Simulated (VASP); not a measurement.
The system is BeBr2.

```
Be Br
1.0
     1.74279    1.00620    6.11286
    -1.74279    1.00620    6.11286
     0.00000   -2.01240    6.11286
Be Br
1 2
Direct
  0.00000 0.00000 0.00000
  0.25883 0.25883 0.25883
  0.74117 0.74117 0.74117
```

The cell was built by a generator and needn't be a form met in nature.

Base run:

| Quantity | Value |
| --- | --- |
| Program | VASP 6.6.1 |
| Functional | r2SCAN |
| Potentials or basis | VASP PAW PBE potentials, release 64 (Be, Br) |
| Cutoff | 520 eV |
| k mesh | 6 × 6 × 6 |
| Occupations | gaussian, width 0.01 eV |
| Spin | no spin polarisation |

Its results: band gap on the k mesh 4.52 eV, indirect (least direct gap 4.93 eV); pressure 0.8 GPa; largest force 0.040 eV/Å.

The run is repeated on the same cell with these changes: functional from r2SCAN to PBE; further incar settings from ALGO = Normal; EDIFF = 1e-06; NBANDS = 15 to ALGO = Fast; EDIFF = 1e-06; NBANDS = 15. What comes out?

Band gap on the k mesh 3.97 eV, indirect (least direct gap 4.37 eV); pressure 1.3 GPa; largest force 0.052 eV/Å.

Caveats: the PAW data sets were made with another functional, which shifts forces and pressure a little (some runs).

A k mesh can miss the band edges.

Not every run made on this cell is shown here.

Wall time of the runs with 3 atoms in the input: PBE single point, 45 s; r2SCAN single point, 3.4 min. They ran on one MPI rank of AMD EPYC 9R45 (Zen 5). Launch command: `mpirun -np 1 vasp_std > vasp.out`. The times give a sense of scale, and aren't a controlled comparison. The hosts were shared with other jobs, which can slow a run.
